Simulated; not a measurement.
**Pressure against volume: AuCl**

```cif
data_structure
_symmetry_space_group_name_H-M 'F-43m'
_symmetry_Int_Tables_number 216
_cell_length_a 6.0228
_cell_length_b 6.0228
_cell_length_c 6.0228
_cell_angle_alpha 90.000
_cell_angle_beta 90.000
_cell_angle_gamma 90.000
_cell_volume 218.47
loop_
_atom_site_label
_atom_site_type_symbol
_atom_site_symmetry_multiplicity
_atom_site_Wyckoff_symbol
_atom_site_fract_x
_atom_site_fract_y
_atom_site_fract_z
_atom_site_occupancy
Au1 Au 4 a 0.00000 0.00000 0.00000 1
Cl1 Cl 4 d 0.25000 0.25000 0.75000 1
```

The runs use the primitive cell with vectors (0.000, 3.011, 3.011), (3.011, 0.000, 3.011), (3.011, 3.011, 0.000) Å, to which the k mesh refers.

The cell was built from the zincblende type and relaxed in the same program, and has space group F-43m; it needn't be a known or the stable phase.

Spin–orbit coupling is left out, though it moves levels of the heavy atoms by tenths of an eV or more.

Levels of theory: DFT, PBE, all-electron LAPW, scalar-relativistic; DFT, PBE, PAW with the program's default frozen-core files, scalar-relativistic.

For LAPW: a Γ-centred 13×13×13 k mesh, Fermi–Dirac smearing of 0.08 eV, basis error target 0.25 meV/atom, no spin polarisation. PAW takes a cutoff of 420 eV at this cell. The runs share mesh, smearing and spin set-up. Plane-wave (PAW) pressures include the program's estimate of the Pulay term.

The cell above is scaled evenly, with fractional coordinates and shape held.

**Question.** Estimate the equilibrium volume and bulk modulus that full-potential LAPW gives for this fixed shape.

**Answer.** V0 = 27.32 Å³/atom, B0 = 37 GPa, B0′ = 5.2, from a third-order Birch–Murnaghan fit to these pressures:
```tsv
V/V(cell)	V (Å³/atom)	P, LAPW (GPa)	P, PAW (GPa)
0.9600	26.217	1.71	1.69
0.9800	26.763	0.81	0.80
1.0000	27.309	0.02	0.01
1.0200	27.855	-0.68	-0.69
1.0400	28.401	-1.30	-1.31
```

PAW's V0 lies -0.03 % from the all-electron value and its B0 -0.1 %. Symmetry fixes shape and coordinates here, so this is the relaxed modulus.

Time and hardware: 10 timed runs behind this (inputs of 2 atoms) took 6.1 to 65 s of wall time each (median 34 s), on one thread of Arm Neoverse V2. Launch command: `dft run input.yaml --threads 1 --pin off --max-ram 2048MiB --backend cpu --events-out ev --progress --plain --runs-dir out`. The hosts were shared, and the program was a development build.
